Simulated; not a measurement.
Relaxed sheet of GdBi:

```xyz
2
Lattice="5.2028 0.0000 0.0000 -2.6014 4.5058 0.0000 0.0000 0.0000 28.0000" Properties=species:S:1:pos:R:3 pbc="T T F"
Gd    0.0000    3.0039   14.0018
Bi    2.6014    1.5019   13.9982
```

Method: DFT PBE+D3(BJ), scalar-relativistic, plane waves, PAW. Plane waves to 420 eV, a k mesh through Γ of 9×9×1 on the computed 2-atom cell and Gaussian smearing (0.02 eV); collinear spin with starting moments 7.6 0.0 μB. No periodic images along c.

Atoms relax at each strain; gaps are the least on the k mesh and, where one was run, the band path; stress is positive in compression. Unstrained, the thickness is 0.004 Å; its gap was read on the k mesh alone and doesn't compare with the rows, so it is left out.

Task: How does it respond to biaxial strain?

Result: 
| strain (%) | ΔE (meV/cell) | σxx (N/m) | σyy (N/m) | gap | thickness (Å) |
| --- | --- | --- | --- | --- | --- |
| -4 | 23.0 | 0.27 | 0.27 | 0.66 eV | 0.797 |
| -2 | 8.1 | 0.23 | 0.23 | 0.65 eV | 0.530 |
| +2 | 27.8 | -0.89 | -0.89 | 0.59 eV | 0.004 |
| +4 | 103.1 | -1.57 | -1.57 | 0.54 eV | 0.004 |
| +7 | 285.2 | -2.30 | -2.30 | 0.42 eV | 0.004 |

The state reached may not be the lowest one. Spin-orbit coupling is left out, which matters for the bands of heavy elements. Without a Hubbard U the f levels lie too near the Fermi level, so gaps, band edges and the localisation of f electrons are unreliable. The sheet is a generated trial structure of the honeycomb type, which may not exist. Gaps are read on the k points sampled, so a band crossing between them can be missed.

Wall time of the runs with 2 atoms in the input, where recorded: PBE+D3(BJ) relaxation (5 runs), 34 s to 2.3 min each; PBE+D3(BJ) cell relaxation, 2.1 min. They ran on 4 threads of Arm Neoverse V2. Launch command: `dft run input.yaml --threads 4 --pin off --max-ram 10240MiB --backend cpu --events-out ev --progress --plain --runs-dir out`. Each time covers all that its run computed. The hosts were shared, and the program was a development build.
